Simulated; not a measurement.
Input (lattice in Å, positions in fractions of it; a bare `kind: paw` takes the build's default datasets)
```yaml
crystal:
  lattice:
    - [1.759635, -0.958581, 5.135601]
    - [0.095498, 1.861905, 5.094756]
    - [-1.592106, -0.972129, 5.079383]
  atoms:
    - { symbol: Yb, position: [0.787299, 0.630739, 0.070156], spin: 1.0 }
    - { symbol: Ga, position: [1.239455, 1.173299, 0.588701] }
    - { symbol: "N", position: [0.989663, 0.870968, 0.313863] }
    - { symbol: "N", position: [0.539358, 0.401423, -0.147895] }
kpoints:
  mp_grid: { grid: [3, 3, 3] }
hamiltonian:
  xc: pbe
  pseudopotentials:
    kind: paw
    paw:
      Ga: "pseudopotentials/pbe/paw/dft_paw_generated_hard_1/Ga.paw"
      "N": "pseudopotentials/pbe/paw/dft_paw_generated_hard_1/N.paw"
      Yb: "pseudopotentials/pbe/paw/dft_paw_generated_hard_1/Yb.paw"
  hubbard: { sites: [{ species: Yb, l: f, u_eff: 6.0 }] }
scf:
  occupations: { method: fermi_dirac, width: 0.15 }
output:
  forces: true
  stress: true
  eigenvalues: true
magnetization:
  spin_polarized: true
```

Theory: PBE+U, plane waves, PAW datasets (generated hard set) (development build).

Q: Does this run converge?

A: Yes, in 61 iterations. It ends with a net moment of 0.84 μB.

The cell is a model and need not be the structure known for this compound. With an open f shell the self-consistent state may not be the lowest one.
